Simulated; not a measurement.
## The 2H-WS2 monolayer under a gate

Wanted: Fermi level and gate voltage of the 2H-WS2 monolayer as it is charged.

Method: plane-wave DFT, PBE-D3(BJ), built-in PAW (set soft_1); PAW set soft_1, in the first sound run; inputs show where later runs differ.

## (1) The starting structure

The cell holds 3 atoms: 2 S and 1 W. Cell: a = 3.180 Å, b = 3.180 Å, c = 37.976 Å, α = 90.0°, β = 90.0°, γ = 120.0°. Vacuum lies along c.

## (2) Relaxation

The starting cell is a guess, so the in-plane lattice and the atoms are relaxed first, with the slab cut off from its images along the normal.

Contents of input.yaml:

```yaml
crystal:
  lattice:
    - [3.18, 0.0, 0.0]
    - [-1.59, 2.753960784, 0.0]
    - [0.0, 0.0, 37.9756202327]
  atoms:
    - { symbol: S, position: [0.3333333333, 0.6666666667, 0.4542387957] }
    - { symbol: W, position: [0.0, 0.0, 0.5] }
    - { symbol: S, position: [0.3333333333, 0.6666666667, 0.5457612043] }
  periodic: [true, true, false]
kpoints:
  mp_grid: { grid: [12, 12, 1] }
hamiltonian:
  xc: pbe
  dispersion: d3bj
  pseudopotentials: { kind: paw, paw: { folder: soft_1 } }
scf:
  occupations: { method: fermi_dirac, width: 0.05 }
  convergence: { dr2_threshold: 1.0e-09 }
relax:
  f_tol: 0.004
  max_steps: 90
  cell: {}
output:
  write_potential: true
  write_density: true
  volumetric_format: npy
```

Started as:

```bash
> dft run input.yaml --threads 4 --pin off --max-ram 8192MiB --backend cpu --events-out ev --progress --plain --runs-dir out
```

Numbers of over 12 decimals in the logs are rounded to 6 here.

What it wrote:

```text
Warning: relax.cell: scf.convergence.dr2_threshold = 1e-9 eV is looser than the 1.65205205769e-10 eV advised for a relaxation that steers and ends on the stress (1e-10 eV for each atom of the cell: 3, times the square of relax.cell.stress_2d_tol = 0.05 N/m over 13.5 Å (the atoms' height at the walk's start and 5 Å past either face), 3.710e-2 GPa, over a crystal's default 0.05). What an SCF threshold leaves in a stress goes as its square root, and in the free energy as the threshold itself, and one threshold admits the most on a small cell: [figures from the program's tests cut] Set scf.convergence.dr2_threshold to 1.65205205769e-10 eV or tighter. [rest of the remark cut]
Engine: dft, x86_64-unknown-linux-gnu
Pseudopotentials: kind: paw
Pseudopotential: S, paw, valence charge 6, recommended cutoff 420 eV (normal), soft_1/S.paw
Pseudopotential: W, paw, valence charge 14, recommended cutoff 420 eV (normal), soft_1/W.paw
Functional definition: PBE
  parameter kappa = 0.804
  parameter beta = 0.066725
  exchange = pbe_x(kappa = kappa, mu = beta*pi^2/3)
  correlation = pbe_c(beta = beta)
Crystal: 3 atoms, lattice volume = 332.575 Å³
Basis set: ecut = 420 eV, 6523 PW (Γ), exchange–correlation on 48×48×512 points (8 copies of the dense FFT grid, shifted against one another)
Bands: 17, of which v1, the nominal top of the filled ones, is band 13 counted from 1 (12 counted from 0)
Symmetry: 12 space group operations
Space group: P-6m2 (ITA 187), of the structure as read, at distance tolerance 6.9e-5 Å
k-points: 19 of 144 (time reversal used)
Non-local potential: S, projectors of the file, l = 0: 2, l = 1: 2, l = 2: 1
Non-local potential: W, projectors of the file, l = 0: 3, l = 1: 2, l = 2: 2, l = 3: 1
PAW form: soft (Blöchl's): semilocal exchange-correlation on the pseudo side does not see the compensation charge
PAW one-centre angular grid: S, 110 points (default); XC on 64 Gauss nodes
PAW one-centre angular grid: W, 590 points (default); XC on 64 Gauss nodes
Initial density: superposition of atomic densities (neutral atoms: chi_scale 0, normalization atom)
Initial wavefunctions: pseudopotential atomic-orbital guess
Functional: x = pbe(κ = 0.804, μ = 0.219515), c = pbe(β = 0.066725)
SCF iter   1: F=—  HF=-12193.397414 eV  |F-HF|=—  |Δ(HF+E_count)|=         —  Δρ=1.92e-2  dr2=1.57e0  ethr=3.10e-3  ⟨swp⟩=18.8  Hψ=3683  notcnv=0
preconditioner: auto → Resta (q_TF=auto, 1.784 Å⁻¹)  ε∞=2.1  [insulator: Δε(μ)=1.439 eV  Ē_g=8.381 eV  σ=0.050 eV  W_gap=1.00  n_scr=20 (ndim 8)  ℏωp=8.6 eV  f_vac=0.797  D(μ)=0.00/eV (n_scr^D=0)  ε∞_Penn≈2.1  vacuum switching on, ρ_ref=5.1e-3 e/Å³]
SCF iter   2: F=—  HF=-12193.110567 eV  |F-HF|=—  |Δ(HF+E_count)|=   2.87e-1  Δρ=1.01e-2  dr2=1.11e0  ethr=3.10e-3  ⟨swp⟩=4.5  Hψ=1011  notcnv=0
SCF iter   3: F=—  HF=-12193.019551 eV  |F-HF|=—  |Δ(HF+E_count)|=   9.10e-2  Δρ=7.77e-3  dr2=4.04e-1  ethr=3.10e-3  ⟨swp⟩=3.7  Hψ=702  notcnv=0
SCF iter   4: F=—  HF=-12192.972918 eV  |F-HF|=—  |Δ(HF+E_count)|=   4.66e-2  Δρ=3.89e-3  dr2=8.29e-2  ethr=1.55e-3  ⟨swp⟩=2.1  Hψ=593  notcnv=0
SCF iter   5: F=—  HF=-12192.963084 eV  |F-HF|=—  |Δ(HF+E_count)|=   9.83e-3  Δρ=5.65e-4  dr2=9.13e-4  ethr=3.19e-4  ⟨swp⟩=3.3  Hψ=654  notcnv=0
SCF iter   6: F=—  HF=-12192.963596 eV  |F-HF|=—  |Δ(HF+E_count)|=   5.11e-4  Δρ=2.18e-4  dr2=8.92e-5  ethr=3.51e-6  ⟨swp⟩=3.9  Hψ=784  notcnv=0
SCF iter   7: F=—  HF=-12192.963602 eV  |F-HF|=—  |Δ(HF+E_count)|=   6.41e-6  Δρ=1.63e-4  dr2=8.06e-5  ethr=3.43e-7  ⟨swp⟩=3.2  Hψ=738  notcnv=0
SCF iter   8: F=—  HF=-12192.963575 eV  |F-HF|=—  |Δ(HF+E_count)|=   2.74e-5  Δρ=9.87e-5  dr2=3.03e-5  ethr=3.10e-7  ⟨swp⟩=1.8  Hψ=474  notcnv=0
SCF iter   9: F=—  HF=-12192.963565 eV  |F-HF|=—  |Δ(HF+E_count)|=   9.22e-6  Δρ=1.64e-5  dr2=9.19e-7  ethr=1.17e-7  ⟨swp⟩=2.9  Hψ=650  notcnv=0
SCF iter  10: F=—  HF=-12192.963567 eV  |F-HF|=—  |Δ(HF+E_count)|=   1.74e-6  Δρ=1.17e-5  dr2=4.56e-7  ethr=3.53e-9  ⟨swp⟩=3.2  Hψ=601  notcnv=0
SCF iter  11: F=—  HF=-12192.963567 eV  |F-HF|=—  |Δ(HF+E_count)|=   1.40e-7  Δρ=6.56e-7  dr2=1.84e-9  ethr=1.75e-9  ⟨swp⟩=2.3  Hψ=588  notcnv=0
SCF iter  12: F=-12192.963567 eV  HF=-12192.963567 eV  |F-HF|=1.18e-10  |Δ(HF+E_count)|=   3.56e-9  Δρ=3.41e-7  dr2=5.44e-10  ethr=3.85e-12  ⟨swp⟩=15.1  Hψ=3277  notcnv=0
SCF 1 converged in 12 iterations: F = -12192.963567 eV  dr2 = 5.44e-10
  greatest PAW one-centre occupation: 0.999 electrons in one spin orbital (limit 2), on the W atom at site 1 (counted from 0), in its partial waves of l = 0
relax step   1: F+E_penalty+E_count = -12192.96356704 eV  Δ(F+E_penalty+E_count) = +0.000e0 eV  max|allowed force component| = 2.673e0 eV/Å  Δτ_max = 0.0000 Å  P = -6.282 N/m  Ω = 332.575 Å³  fix = [c, alpha, beta]  reactions: c -0.000 N/m  (12 SCF iters, accepted)
Crystal: 3 atoms, lattice volume = 330.750 Å³
Basis set: ecut = 420 eV, 6451 PW (Γ), exchange–correlation on 48×48×512 points (8 copies of the dense FFT grid, shifted against one another)
Initial density: handed on by an earlier stage of this run
Initial wavefunctions: those handed on with the density
iter 1 solved again at ethr=9.92e-4 eV; its pass at ethr=3.10e-3 eV (dr2=2.58e-1 eV) is discarded
SCF iter   1: F=—  HF=-12193.488581 eV  |F-HF|=—  |Δ(HF+E_count)|=         —  Δρ=6.93e-3  dr2=2.60e-1  ethr=9.92e-4  ⟨swp⟩=1.7  Hψ=3758  notcnv=0
preconditioner: auto → Resta (q_TF=auto, 1.786 Å⁻¹)  ε∞=2.0  [insulator: Δε(μ)=1.634 eV  Ē_g=8.784 eV  σ=0.050 eV  W_gap=1.00  n_scr=20 (ndim 8)  ℏωp=8.7 eV  f_vac=0.815  D(μ)=0.00/eV (n_scr^D=0)  ε∞_Penn≈2.0  vacuum switching on, ρ_ref=5.6e-3 e/Å³]
SCF iter   2: F=—  HF=-12193.465791 eV  |F-HF|=—  |Δ(HF+E_count)|=   2.28e-2  Δρ=4.30e-3  dr2=1.64e-1  ethr=9.92e-4  ⟨swp⟩=4.4  Hψ=795  notcnv=0
SCF iter   3: F=—  HF=-12193.438664 eV  |F-HF|=—  |Δ(HF+E_count)|=   2.71e-2  Δρ=2.10e-3  dr2=1.16e-2  ethr=6.30e-4  ⟨swp⟩=3.8  Hψ=727  notcnv=0
SCF iter   4: F=—  HF=-12193.437262 eV  |F-HF|=—  |Δ(HF+E_count)|=   1.40e-3  Δρ=5.12e-4  dr2=1.24e-3  ethr=4.47e-5  ⟨swp⟩=3.6  Hψ=699  notcnv=0
SCF iter   5: F=—  HF=-12193.437174 eV  |F-HF|=—  |Δ(HF+E_count)|=   8.80e-5  Δρ=1.69e-4  dr2=1.63e-4  ethr=4.77e-6  ⟨swp⟩=3.5  Hψ=661  notcnv=0
SCF iter   6: F=—  HF=-12193.437146 eV  |F-HF|=—  |Δ(HF+E_count)|=   2.86e-5  Δρ=4.71e-5  dr2=1.76e-5  ethr=6.29e-7  ⟨swp⟩=3.2  Hψ=616  notcnv=0
SCF iter   7: F=—  HF=-12193.437107 eV  |F-HF|=—  |Δ(HF+E_count)|=   3.84e-5  Δρ=1.48e-5  dr2=1.21e-6  ethr=6.78e-8  ⟨swp⟩=2.6  Hψ=600  notcnv=0
SCF iter   8: F=—  HF=-12193.437110 eV  |F-HF|=—  |Δ(HF+E_count)|=   2.24e-6  Δρ=4.02e-6  dr2=1.27e-7  ethr=4.66e-9  ⟨swp⟩=3.5  Hψ=766  notcnv=0
SCF iter   9: F=—  HF=-12193.437110 eV  |F-HF|=—  |Δ(HF+E_count)|=   1.85e-8  Δρ=9.41e-7  dr2=6.27e-9  ethr=4.89e-10  ⟨swp⟩=3.2  Hψ=576  notcnv=0
SCF iter  10: F=-12193.437110 eV  HF=-12193.437110 eV  |F-HF|=2.69e-10  |Δ(HF+E_count)|=   1.16e-9  Δρ=2.65e-7  dr2=3.84e-10  ethr=3.85e-12  ⟨swp⟩=14.6  Hψ=2946  notcnv=0
SCF 2 converged in 10 iterations: F = -12193.437110 eV  dr2 = 3.84e-10
relax step   2: F+E_penalty+E_count = -12193.43710961 eV  Δ(F+E_penalty+E_count) = -4.735e-1 eV  max|allowed force component| = 5.981e-1 eV/Å  Δτ_max = 0.1949 Å  P = +0.580 N/m  Ω = 330.750 Å³  energy of the carried Pulay correction = +7.319e-5 eV  fix = [c, alpha, beta]  reactions: c +0.000 N/m  (10 SCF iters, accepted)
Crystal: 3 atoms, lattice volume = 328.371 Å³
Basis set: ecut = 420 eV, 6343 PW (Γ), exchange–correlation on 48×48×512 points (8 copies of the dense FFT grid, shifted against one another)
iter 1 solved again at ethr=2.86e-5 eV; its pass at ethr=3.10e-3 eV (dr2=7.43e-3 eV) is discarded
SCF iter   1: F=—  HF=-12193.456322 eV  |F-HF|=—  |Δ(HF+E_count)|=         —  Δρ=1.38e-3  dr2=6.74e-3  ethr=2.86e-5  ⟨swp⟩=3.3  Hψ=3582  notcnv=0
preconditioner: auto → Resta (q_TF=auto, 1.788 Å⁻¹)  ε∞=2.0  [insulator: Δε(μ)=1.955 eV  Ē_g=8.761 eV  σ=0.050 eV  W_gap=1.00  n_scr=20 (ndim 8)  ℏωp=8.7 eV  f_vac=0.810  D(μ)=0.00/eV (n_scr^D=0)  ε∞_Penn≈2.0  vacuum switching on, ρ_ref=5.6e-3 e/Å³]
SCF iter   2: F=—  HF=-12193.455441 eV  |F-HF|=—  |Δ(HF+E_count)|=   8.81e-4  Δρ=7.04e-4  dr2=3.81e-3  ethr=2.59e-5  ⟨swp⟩=2.6  Hψ=561  notcnv=0
SCF iter   3: F=—  HF=-12193.454917 eV  |F-HF|=—  |Δ(HF+E_count)|=   5.25e-4  Δρ=4.63e-4  dr2=8.53e-4  ethr=1.46e-5  ⟨swp⟩=2.9  Hψ=548  notcnv=0
SCF iter   4: F=—  HF=-12193.454814 eV  |F-HF|=—  |Δ(HF+E_count)|=   1.03e-4  Δρ=2.22e-4  dr2=2.00e-4  ethr=3.28e-6  ⟨swp⟩=2.0  Hψ=451  notcnv=0
SCF iter   5: F=—  HF=-12193.454785 eV  |F-HF|=—  |Δ(HF+E_count)|=   2.88e-5  Δρ=4.15e-5  dr2=4.62e-6  ethr=7.71e-7  ⟨swp⟩=2.9  Hψ=558  notcnv=0
SCF iter   6: F=—  HF=-12193.454755 eV  |F-HF|=—  |Δ(HF+E_count)|=   3.02e-5  Δρ=8.46e-6  dr2=1.95e-7  ethr=1.78e-8  ⟨swp⟩=3.4  Hψ=739  notcnv=0
SCF iter   7: F=—  HF=-12193.454749 eV  |F-HF|=—  |Δ(HF+E_count)|=   5.82e-6  Δρ=1.34e-6  dr2=3.65e-9  ethr=7.51e-10  ⟨swp⟩=3.7  Hψ=729  notcnv=0
SCF iter   8: F=-12193.454749 eV  HF=-12193.454749 eV  |F-HF|=4.46e-10  |Δ(HF+E_count)|=  1.82e-12  Δρ=3.15e-7  dr2=1.71e-10  ethr=3.85e-12  ⟨swp⟩=13.9  Hψ=2977  notcnv=0
SCF 3 converged in 8 iterations: F = -12193.454749 eV  dr2 = 1.71e-10
relax step   3: F+E_penalty+E_count = -12193.45474881 eV  Δ(F+E_penalty+E_count) = -1.764e-2 eV  max|allowed force component| = 1.368e-1 eV/Å  Δτ_max = 0.0400 Å  P = -0.305 N/m  Ω = 328.371 Å³  energy of the carried Pulay correction = +1.692e-4 eV  fix = [c, alpha, beta]  reactions: c -0.000 N/m  (8 SCF iters, accepted)
[...]
relax step   4: F+E_penalty+E_count = -12193.45570411 eV  Δ(F+E_penalty+E_count) = -9.553e-4 eV  max|allowed force component| = 4.616e-3 eV/Å  Δτ_max = 0.0066 Å  P = -0.005 N/m  Ω = 328.283 Å³  energy of the carried Pulay correction = +1.728e-4 eV  fix = [c, alpha, beta]  reactions: c -0.000 N/m  (7 SCF iters, accepted)
[...]
relax step   5: F+E_penalty+E_count = -12193.45570448 eV  Δ(F+E_penalty+E_count) = -3.692e-7 eV  max|allowed force component| = 3.969e-5 eV/Å  Δτ_max = 0.0003 Å  P = -0.000 N/m  Ω = 328.302 Å³  energy of the carried Pulay correction = +1.720e-4 eV  fix = [c, alpha, beta]  reactions: c -0.000 N/m  (5 SCF iters, accepted)
Initial wavefunctions: pseudopotential atomic-orbital guess (no wavefunctions were taken with the density)
iter 1 solved again at ethr=5.50e-7 eV; its pass at ethr=3.10e-3 eV (dr2=1.43e-4 eV) is discarded
SCF iter   1: F=—  HF=-12193.455559 eV  |F-HF|=—  |Δ(HF+E_count)|=         —  Δρ=8.75e-6  dr2=4.90e-8  ethr=5.50e-7  ⟨swp⟩=6.3  Hψ=5372  notcnv=0
eigensolver tolerance schedule: the retry pair's looser diagonalisation over-reported the residual by 2922.24 of it (diagonalisation noise at 1.08 of the residual, at the tolerance the schedule requests for it); recorded, not acted on — ethr = c·dr2/N_el stays at c = 1.0e-1
SCF iter   2: F=—  HF=-12193.455513 eV  |F-HF|=—  |Δ(HF+E_count)|=   4.55e-5  Δρ=4.54e-6  dr2=3.83e-8  ethr=1.88e-10  ⟨swp⟩=5.7  Hψ=1215  notcnv=0
SCF iter   3: F=—  HF=-12193.455513 eV  |F-HF|=—  |Δ(HF+E_count)|=   7.02e-9  Δρ=2.73e-6  dr2=1.62e-8  ethr=1.47e-10  ⟨swp⟩=2.9  Hψ=541  notcnv=0
SCF iter   4: F=-12193.455513 eV  HF=-12193.455513 eV  |F-HF|=1.16e-9  |Δ(HF+E_count)|=   2.01e-9  Δρ=7.60e-7  dr2=3.25e-10  ethr=3.85e-12  ⟨swp⟩=16.4  Hψ=3610  notcnv=0
SCF 6 converged in 4 iterations: F = -12193.455513 eV  dr2 = 3.25e-10
relax step   6: F+E_penalty+E_count = -12193.45551312 eV  Δ(F+E_penalty+E_count) = +1.914e-4 eV  max|allowed force component| = 1.410e-4 eV/Å  Δτ_max = 0.0000 Å  P = +0.003 N/m  Ω = 328.302 Å³  fix = [c, alpha, beta]  reactions: c +0.000 N/m  stress off target by 3.41e-3 N/m on what of the cell is left free  SCF on the basis re-selected at this cell (its energy is not comparable with the rows above)  (4 SCF iters)
basis re-selected at this cell: Δ(F+E_penalty+E_count) = +1.914e-4 eV, ΔP = +0.004 N/m vs the last step (what re-selecting the basis moved, of the pressure what is left beyond the Pulay correction that the steps carried, after the strain that the cell walked since its last selection, with what the two solves' SCF thresholds leave and, on support functions, any second-order correction that the steps lacked; it is no m [...]
WARN: The output density's exchange-correlation potential varies sharply where the density is thin. Do not read a vacuum level from v_tot or v_xc, or from such a field of the output density. On a cell that repeats whose density bears no net charge and no dipole along the vacuum's axis use v_es (v_loc + v_h of the components); under efield.dipole_correction with no amplitude use v_es + v_field, which holds any externa [...]
SCF converged after 4 iterations
Free energy (F): -12193.455513 eV
Harris-Foulkes:  -12193.455513 eV  (|F-HF|=1.16e-9)
Internal energy: -12193.455513 eV  (E = F + TS)
E sigma→0 (E₀):  -12193.455513 eV
Fermi energy:    -4.735589 eV
--- Per-component energies (eV) ---
  E_band       = -622.089219
  E_kinetic    = 634.173875
  E_local      = -58527.871253  (includes V_loc(G=0)·N_el)
  E_nonlocal   = 43.789102
  E_hartree    = 28903.195390
  E_xc         = -445.882740
  E_vxc        = -397.325027  (∫ρ·V_xc dr)
  E_paw        = -9794.688265  (= ΣΔE_a)
  E_vpaw       = -181.247364  (= ΣTr[D̂ρ^β])
  E_aug_tail   = 0.000155  (compensation charges beyond the density's cutoff)
  E_ewald      = 26994.757778
  E_disp       = -0.929556  (pairwise vdW)
  E_smearing   = -0.000000  (= −TS)
  E_closure    = 0.000000  (closes the sum)
  Σ components = -12193.455513   (vs F -12193.455513, Δ=0.00e0)
--- Forces (eV/Å), atoms counted from 1 ---
  atom   1  S      0.00000000     0.00000000    -0.00014101
  atom   2  W      0.00000000    -0.00000000     0.00000000
  atom   3  S     -0.00000000     0.00000000     0.00014101
  max |Σ_I F_I| component: 6.01e-17 eV/Å
--- 2D stress c σ (N/m, compression-positive) ---
        0.003414      -0.000000       0.000000
        0.000000       0.003414       0.000000
        0.000000       0.000000       0.000000
  P = ½ c Tr σ = 0.0034 N/m
--- Band table (eV; the first three rows and the last of 19) ---
  k-point 0: bands = [... 9 lower, -7.8798, -7.2530, -7.2530, -5.8176, -2.7454, -2.7454, -2.6138, -2.6138]
  k-point 1: bands = [... 9 lower, -8.2498, -7.4378, -7.0917, -5.8667, -2.9109, -2.8478, -2.7179, -2.5291]
  k-point 2: bands = [... 9 lower, -8.0676, -7.8678, -7.1092, -6.1090, -3.3424, -2.9408, -2.8361, -2.0356]
  k-point 18: bands = [... 9 lower, -9.5818, -8.9741, -8.1156, -5.6852, -3.7647, -2.3912, -1.6121, -0.0436]
--- Relaxed structure (5 steps of the walk, 5 accepted, 1 SCFs on fresh bases) ---
  F+E_penalty+E_count = -12193.45551312 eV   max|allowed force component| = 1.410e-4 eV/Å   (the final SCF, on the basis selected at the relaxed cell)
  cell:  # Å, volume = 328.3021 Å³
    - [3.159505, 7.584620199528629e-19, 0]
    - [-1.579753, 2.736212, 0]
    - [0, 0, 37.9756202327]
  atoms:
    - { symbol: S, position: [0.333333, 0.666667, 0.458498] }
    - { symbol: W, position: [0, -2.878355989888598e-17, 0.500000] }
    - { symbol: S, position: [0.333333, 0.666667, 0.541502] }
```

Elapsed: 13 s, on 4 threads of Intel Xeon Platinum 8488C (Sapphire Rapids), shared host; peak memory 0.67 GiB.

Relaxation path:

| step | energy less that of the first step (eV) | largest force component (eV/Å) | volume (Å³) |
| --- | --- | --- | --- |
| 1 | 0.0000 | 2.6730 | 332.58 |
| 2 | -0.4735 | 0.5981 | 330.75 |
| 3 | -0.4912 | 0.1368 | 328.37 |
| 4 | -0.4921 | 0.0046 | 328.28 |
| 5 | -0.4921 | 0.0000 | 328.30 |
| 6* | -0.4919 | 0.0001 | 328.30 |

Relaxation steps marked * repeat the geometry before them on a plane-wave basis chosen anew for their cell, so energy and pressure can jump there.

The run keeps the 12 symmetry operations that it works with, so distortions that break them were not tested.

| cell as run | before | after | change |
| --- | --- | --- | --- |
| a (Å) | 3.180 | 3.160 | -0.6 % |
| b (Å) | 3.180 | 3.160 | -0.6 % |

The atoms that moved most (Å, along periodic axes as changes of fractional coordinates times the final cell, across vacuum about the mean position):

| atom | dx | dy | dz | length |
| --- | --- | --- | --- | --- |
| S1 | 0.000 | 0.000 | 0.162 | 0.162 |
| S3 | 0.000 | 0.000 | -0.162 | 0.162 |

The relaxed structure:

```xyz
3
Lattice="3.1595 0.0000 0.0000 -1.5798 2.7362 0.0000 0.0000 0.0000 37.9756" Properties=species:S:1:pos:R:3
S     0.0000    1.8241   17.4117
W     0.0000    0.0000   18.9878
S     0.0000    1.8241   20.5639
```

Numbers from this step:

```yaml
gap_on_the_k_mesh: 1.920 eV
```

The lattice constant a goes from 3.180 to 3.160 Å.

[end of part 1 of 3]

[Logs are printed without paths, hosts, clocks, repeated set-up lines and the standing remarks that a program may print on its own settings, such as how far it seeks lower states.]

[Hosts, paths, dates, database ids (printed as entryN), source tags and the programs' standing remarks are cut or masked in the printed files.]

[Maps of the electrostatic potential energy from the program leave out the sawtooth potential of an applied field or a dipole correction, so their vacuum need not be flat; planar profiles and work functions include it.]
